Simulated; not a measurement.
La3GdMg12: what a change of scf.occupations, scf.max_iter does

Level of theory: PBE, collinear spin, scalar-relativistic; plane waves to 420 eV (PAW set soft_2), k-mesh 4×4×4. These are the settings of the reference run.

Cell:

```
cell
1.0
    -0.0001    0.0004   -7.4728
     7.4728    0.0002    0.0001
    -0.0002   -7.4723    0.0004
La Gd Mg
3 1 12
Direct
  0.9994 0.0001 0.9995
  0.9999 0.5003 0.4995
  0.4998 0.0001 0.5000
  0.4994 0.4999 0.0001
  0.9998 0.5001 0.9999
  0.9996 0.0000 0.4999
  0.4998 0.0002 0.9996
  0.4995 0.5001 0.4995
  0.2531 0.2532 0.2462
  0.2534 0.7464 0.7535
  0.7459 0.7465 0.2461
  0.7461 0.2542 0.7532
  0.7459 0.7459 0.7534
  0.7462 0.2536 0.2463
  0.2531 0.2537 0.7533
  0.2533 0.7470 0.2460
```

The reference run of this cell is solved again as a single point with these keys changed:

| key | reference run | changed run |
| --- | --- | --- |
| scf.occupations | {method: gaussian, width: 0.05} | not typed |
| scf.max_iter | not typed | 60 |

**Question.** How far do the results move?

**Answer.** It is refused before the calculation starts. Message: Error: YAML parse error: `scf.occupations.method` is required: fixed only where the cell keeps a band gap throughout the run, explicit beside scf.occupations.values (under evaluate: without them), else a smearing such as fermi_dirac (scf.occupations.width is optional; its entry in the input reference gives the default)
